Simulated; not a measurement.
A series in volume per atom on YP

Results calculated with an electronic-structure code, not measured. Plane-wave density functional theory, PAW datasets, Gaussian smearing 0.05 eV: Kohn-Sham gaps of one periodic cell over its k-point mesh and, where one was run, its band path; band edges are those on the mesh.

Cell of the first row (space group F-43m, No. 216):
```
YP
1.0
      0.0000     3.0699     3.0699
      3.0699     0.0000     3.0699
      3.0699     3.0699     0.0000
Y P
1 1
Direct
  0.00000 0.00000 0.00000
  0.25000 0.25000 0.25000
```

Settings of every row: paw set soft_2; functional PBEsol; spin treatment none; moment partition spheres; spin axis none; wave cutoff 420 eV; k mesh 8x8x8; SCF start atoms; lower state search light; symmetry use detected.

Atom first moment, atom hubbard u: 0 on all atoms.

Limits: semilocal functionals tend to give too small a gap; the cell comes from a prototype or a list of computed structures and needn't be the stable phase.

```csv
row,volume per atom (Å³),direct gap (eV),band gap (eV)
1,28.932,1.464,1.464
2,29.535,1.49,1.49
3,29.915,?,?
4,30.035,1.511,1.511
5,30.137,1.515,1.515
6,30.74,1.537,1.537
7,31.343,1.558,1.558
```

Question: what direct gap should row 3 give?

Worked fit of direct gap. Take t = volume per atom − 30, in Å³. The shown rows have t = -1.068, -0.465, 0.035, 0.137, 0.74, 1.343. Least squares give direct gap = 1.5094 + 0.03971 × t − 0.00266 × t² eV; a straight line predicts inner rows, each left out in turn, worse (root mean square 0.0016 against 0.00041 eV). All shown rows lie on it to the printed digit. The withheld row has t = -0.085, so the fit gives 1.5094 + 0.03971 × (-0.085) − 0.00266 × (-0.085)² = 1.506 eV.

The calculation gave 1.506 eV. The fit meets it to the printed digit.

The other values of row 3: band gap 1.506 eV.

Run times: 7 timed runs behind this (PBEsol single point; inputs of 2 atoms) needed 1.3 to 2 s of wall time each (median 1.3 s), on 4 threads (processor not recorded). Launch command: `dft run input.yaml --threads 4 --pin off --max-ram 4096MiB --backend cpu --events-out ev --progress --plain --runs-dir out`. The program was a development build.
